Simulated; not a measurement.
Theory: DFT PBE, scalar-relativistic, plane waves, PAW. All cells share a 420 eV cutoff and Γ-centred k meshes spaced about 0.3 Å⁻¹ or finer (0.25 for metals, 2π included). No spin polarisation.

Temperature and zero-point effects are left out.

Two forms of Li2Rh3 were relaxed alike.

A.

```xyz
5
Lattice="-1.3710 1.3710 9.5245 1.3710 -1.3710 9.5245 1.3710 1.3710 -9.5245" Properties=species:S:1:pos:R:3 pbc="T T T"
Li    0.0000    0.0000    3.6135
Li    0.0000    0.0000   15.4356
Rh    0.0000    0.0000    7.6820
Rh    0.0000    0.0000   11.3670
Rh    0.0000    0.0000    0.0000
```

B.

```xyz
5
Lattice="2.0869 1.2049 4.2450 -2.0869 1.2049 4.2450 0.0000 -2.4098 4.2450" Properties=species:S:1:pos:R:3 pbc="T T T"
Li    0.0000    0.0000    1.2182
Li    0.0000    0.0000   11.5169
Rh    0.0000    0.0000    6.3676
Rh    0.0000    0.0000    3.7389
Rh    0.0000    0.0000    8.9962
```

Problem. Which form is favoured at zero pressure, and by what margin per atom?

Solution. A is lower, by 22 meV/atom. A has space group I4/mmm (No. 139), 14.3 Å³/atom and no gap on its mesh; B has space group R-3m (No. 166), 12.8 Å³/atom and no gap. Counting all near atoms (those within 1.25 times the shortest distance at each site; a plus sign parts nearer from farther groups), A has Li 12, Rh 12 and B has Li 8+6, Rh 8+6. The lower one is the more open, so pressure narrows the difference. In A, Li is surrounded by 4 Rh at 2.63 Å, 4 Li at 2.74 Å and 4 Li at 3.01 Å; Rh on a site of symmetry 4mm has 4 Li at 2.63 Å and 8 Rh at 2.67–2.74 Å; around Rh on a site of symmetry 4/mmm lie 12 Rh at 2.67–2.74 Å. In B, Li is surrounded by 1 Li at 2.44 Å, 7 Rh at 2.51–2.57 Å, 3 Rh at 2.96 Å and 3 Li at 3.01 Å; Rh on a site of symmetry -3m has 6 Li at 2.57 Å, 2 Rh at 2.63 Å and 6 Rh at 2.90 Å; Rh on a site of symmetry 3m is surrounded by 4 Li at 2.51–2.52 Å, 4 Rh at 2.61–2.63 Å, 3 Rh at 2.90 Å and 3 Li at 2.96 Å. Both come from trial cells of a structure search.

For metals, differences of a few meV/atom aren't resolved. Trial moments fell under 0.15 μB along the way in I4/mmm and R-3m; another start might hold them. With atoms moved at random, A came back. B had no clear such test and can be a saddle point.

Wall times, where recorded: PBE single point (2 runs, 5 atoms), 17 to 35 s each on one thread; PBE cell relaxation (2 runs, 5 atoms), 66 s to 4.9 min each on one thread; PBE phonon run, 41 min on 3 threads. They ran on Arm Neoverse V1. Launch command of the longest: `dft run input.yaml --threads 3 --pin off --max-ram 7680MiB --backend cpu --events-out ev --progress --plain --runs-dir out`. The times give a sense of scale, and aren't a controlled comparison. The hosts were shared with other jobs. The program was a development build.
